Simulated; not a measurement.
**Relaxing BaCu3**

Theory: DFT PBE, scalar-relativistic, plane waves, PAW. Cutoff 420 eV, Γ-centred k mesh, Gaussian smearing, no spin polarisation in the final step.

The start puts BaCu3 on the AlF3 structure type (R-3c, No. 167), with Ba in place of Al, Cu in place of F, at a guessed volume.

```
CELL_PARAMETERS angstrom
3.05467 1.76362 5.14066
-3.05467 1.76362 5.14066
0.00000 -3.52723 5.14066
ATOMIC_POSITIONS crystal
Ba 0.50000 0.50000 0.50000
Ba 0.00000 0.00000 0.00000
Cu 0.17750 0.32250 0.75000
Cu 0.75000 0.17750 0.32250
Cu 0.32250 0.75000 0.17750
Cu 0.82250 0.67750 0.25000
Cu 0.25000 0.82250 0.67750
Cu 0.67750 0.25000 0.82250
```

Cell and atoms relax at zero pressure; the relaxation can't lower the symmetry of the start. After a coarse first stage the cell is made exact in the group found at 0.06 Å.

The zero of energy is the elements' standard structures at the same level; no fitted shifts are applied.

(1) Describe the relaxed structure.

(2) What are its volume, energy, density and gap?

## Answers

(1) It keeps R-3c (No. 167), but not the shape of the type it started on. Conventional cell: a = 7.195 Å, c = 11.703 Å. Ba is coordinated by 12 Cu at 3.16–3.25 Å; around Cu lie 2 Cu at 2.46 Å (next Cu at 2.95 Å).

Space group R-3c:H (No. 167). a = 7.195 Å, b = 7.195 Å, c = 11.703 Å, α = 90.00°, β = 90.00°, γ = 120.00°
```
atom site symmetry x y z
  Ba    6b       -3.  0.3333  0.6667  0.1667
  Cu   18e        .2  0.5307  0.6667  0.4167
```

(2) The volume per atom is 21.86 Å³. The density is 6.23 g/cm³, the energy over the elements is 0.24 eV/atom and the gap on the 6×6×6 mesh is 0 eV (a metal).

The final run used a 6×6×6 mesh on its 8-atom cell and 0.10 eV smearing. The k mesh leaves about 4 meV/atom of noise in metals. Symmetry constrained the relaxation, so the result can be a saddle point. The steps took about 9 core-minutes in all.